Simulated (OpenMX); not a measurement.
The system is YN.

```
CELL_PARAMETERS angstrom
3.35489 0.00000 0.00000
-1.67744 2.90542 0.00000
0.00000 0.00000 3.05272
ATOMIC_POSITIONS crystal
Y 0.66667 0.33333 0.00000
N 0.33333 0.66667 0.50000
```

The cell was built by a generator and needn't be a form met in nature.

Base run:

```yaml
Program: OpenMX 3.8.5
Functional: PBE
Dispersion: D3(BJ)
Potentials_or_basis: OpenMX 2013 PBE set, Y8.0-s3p2d2, N6.0-s2p2d1, grid cutoff 400 Ry
k_mesh: 7 × 7 × 7
Occupations: fermi-dirac, width 0.05 eV
Spin: no spin polarisation
```

Its results: band gap on the k mesh 0.27 eV, direct; pressure -1.8 GPa; largest force 0.029 eV/Å.

Task: After a change of settings the same cell gave: band gap on the k mesh 0.27 eV, direct; pressure 1.7 GPa; largest force 0.029 eV/Å. Which change was it?
A. dispersion from D3(BJ) to D3
B. dispersion from D3(BJ) to none
C. dispersion from D3(BJ) to D4

Result: B.

Dispersion adds attraction, which lowers the pressure at fixed volume and, as a term added to the energy, leaves the levels alone.

Caveats: an odd mesh through Γ misses points on the zone boundary, where band edges often lie; the basis of atomic orbitals isn't converged, which shifts pressures, moduli and gaps.

Wall-clock times with 2 atoms in the input: PBE+D3(BJ) single point, 1.7 min; PBE+D3 single point, 1.7 min; PBE+D4 single point, 1.7 min; PBE single point, 1.7 min. They ran on one thread of Arm Neoverse V1. Each time covers all that its run computed. The hosts were shared, so the times are rough.
